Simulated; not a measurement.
**YPdCl5: from a trial structure to a relaxed crystal**

Theory: DFT PBE, scalar-relativistic, plane waves, PAW. Cutoff 420 eV, Γ-centred k mesh, Gaussian smearing, collinear spin, first started from parallel moments.

The start puts YPdCl5 on the sites of a reported YbGa5Co cell (P4/mmm, No. 123), with Pd in place of Yb, Y in place of Co, Cl in place of Ga, at a guessed volume.

```yaml
crystal:
  lattice:
    - [4.70679, 0.00000, 0.00000]
    - [0.00000, 4.70679, 0.00000]
    - [0.00000, 0.00000, 7.55670]
  atoms:
    - { symbol: Y, position: [0.00000, 0.00000, 0.50000] }
    - { symbol: Pd, position: [0.00000, 0.00000, 0.00000] }
    - { symbol: Cl, position: [0.50000, 0.50000, 0.00000] }
    - { symbol: Cl, position: [0.50000, 0.00000, 0.30735] }
    - { symbol: Cl, position: [0.00000, 0.50000, 0.30735] }
    - { symbol: Cl, position: [0.50000, 0.00000, 0.69265] }
    - { symbol: Cl, position: [0.00000, 0.50000, 0.69265] }
```

Cell and atoms relax at zero pressure; the relaxation can't lower the symmetry of the start. After a coarse first stage the cell is made exact in the group found at 0.06 Å.

Energies over the elements count from the elements' standard structures at the same level (Cl₂ as a molecule), with no empirical corrections.

Task: Describe the relaxed structure.

Result: It keeps P4/mmm (No. 123), but not the shape of the type it started on. Conventional cell: a = 4.316 Å, c = 10.368 Å. Y has 8 Cl at 2.73 Å; around Pd lie 4 Cl at 3.05 Å; Cl on Wyckoff site c (1 atom of the primitive cell) is coordinated by 4 Pd at 3.05 Å; Cl on Wyckoff site i (4 atoms of the primitive cell) is coordinated by 2 Y at 2.73 Å, 4 Cl at 3.05 Å and 1 Cl at 3.34 Å.

Space group P4/mmm (No. 123). a = 4.316 Å, b = 4.316 Å, c = 10.368 Å, α = 90.00°, β = 90.00°, γ = 90.00°
```json
{"atom": "Y", "site": "1b", "symmetry": "4/mmm", "x": "0.0000", "y": "0.0000", "z": "0.5000"}
{"atom": "Pd", "site": "1a", "symmetry": "4/mmm", "x": "0.0000", "y": "0.0000", "z": "0.0000"}
{"atom": "Cl", "site": "1c", "symmetry": "4/mmm", "x": "0.5000", "y": "0.5000", "z": "0.0000"}
{"atom": "Cl", "site": "4i", "symmetry": "2mm.", "x": "0.5000", "y": "0.0000", "z": "0.3389"}
```

Task: What are its volume, energy, gap and moment?

Result: The volume per atom is 27.6 Å³ and the density is 3.2 g/cm³. The energy over the elements is -0.97 eV/atom. The gap on the 10×10×4 mesh is 0 eV (a metal), the net moment per atom is 0.16 μB and the largest site moment is 0.88 μB.

The final run used a 10×10×4 mesh on its 7-atom cell and 0.10 eV smearing. For metals, differences of a few meV/atom aren't resolved. No dispersion correction is applied, so the spacing between layers, chains or molecules is poorly fixed, and with it the volume and density. Symmetry constrained the relaxation, so the result can be a saddle point.

Time and hardware: 6 timed runs behind this took 4.8 s to 11 min of wall time each (median 7.7 s), on one thread of Arm Neoverse V1 (where recorded). Among them: PBE single point, 8.1 s; PBE cell relaxation (2 runs), 3.9 to 11 min each. Launch command of the longest: `dft run input.yaml --threads 1 --pin off --max-ram 2560MiB --backend cpu --events-out ev --progress --plain --runs-dir out`. The times give a sense of scale, and aren't a controlled comparison. Some hosts were shared, and the program was a development build.
